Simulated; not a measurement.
The calculation used an electronic-structure code, DFT PBE, scalar-relativistic, plane waves, PAW. The screen uses 420 eV, coarse Γ-centred meshes (up to 0.6 Å⁻¹ on the start cell), Gaussian smearing of 0.2 eV, tolerances of 0.08 eV/Å and 0.8 GPa and 16 steps at most, with the symmetry of each start kept. No spin polarisation. Energies are free energies per atom, good to about 0.1 eV/atom between metallic cells, end volumes are rough, and groups of ends are read at 0.1 Å.

Two trial cells of Zr3S2, not yet relaxed:

A.

```
CELL_PARAMETERS angstrom
3.45000 0.00000 0.00000
-1.72500 2.98779 0.00000
0.00000 0.00000 9.07000
ATOMIC_POSITIONS crystal
Zr 0.00000 0.00000 0.00000
Zr 0.66670 0.33336 0.35500
Zr 0.33330 0.66664 0.64500
S 0.66667 0.33333 0.83500
S 0.33333 0.66667 0.16500
```

B.

```
CELL_PARAMETERS angstrom
4.78965 0.00000 0.00000
0.00000 4.78965 0.00000
0.00000 0.00000 4.10480
ATOMIC_POSITIONS crystal
Zr 0.50000 0.00000 0.91776
Zr 0.00000 0.50000 0.91776
Zr 0.00000 0.00000 0.11162
S 0.50000 0.00000 0.47056
S 0.00000 0.50000 0.47056
```

Task: Compare their energies before and after the relaxation.

Result: As given, A is lower by 3.20 eV/atom. Relaxed, A is lower by 0.40 eV/atom, so the order holds. A goes from P-3m1 at 18.7 Å³/atom to P-3m1 at 19.4 Å³/atom and gains 0.07 eV/atom. B goes from P4mm at 18.8 Å³/atom to P4/mmm at 24.6 Å³/atom and gains 2.87 eV/atom. The closest pair in A goes from Zr–S at 2.49 Å to Zr–S at 2.56 Å. The closest pair in B goes from Zr–S at 1.84 Å to Zr–S at 2.46 Å. At the end: counting S atoms around Zr (those within 1.25 times the shortest such distance or 1.15 times the sum of covalent radii; a slash parts the counts of unlike sites), A has Zr 3/6 and B has Zr 2/4.

Time and hardware: of two of the runs behind this (PBE cell relaxation; inputs of 5 atoms), the shorter needed 14 s of wall time and the longer 25 s, on one thread of Intel Xeon 6975P-C (Granite Rapids). Launch command: `dft run input.yaml --threads 1 --pin off --max-ram 2560MiB --backend cpu --events-out ev --progress --plain --runs-dir out`. The hosts were shared, and the program was a development build.
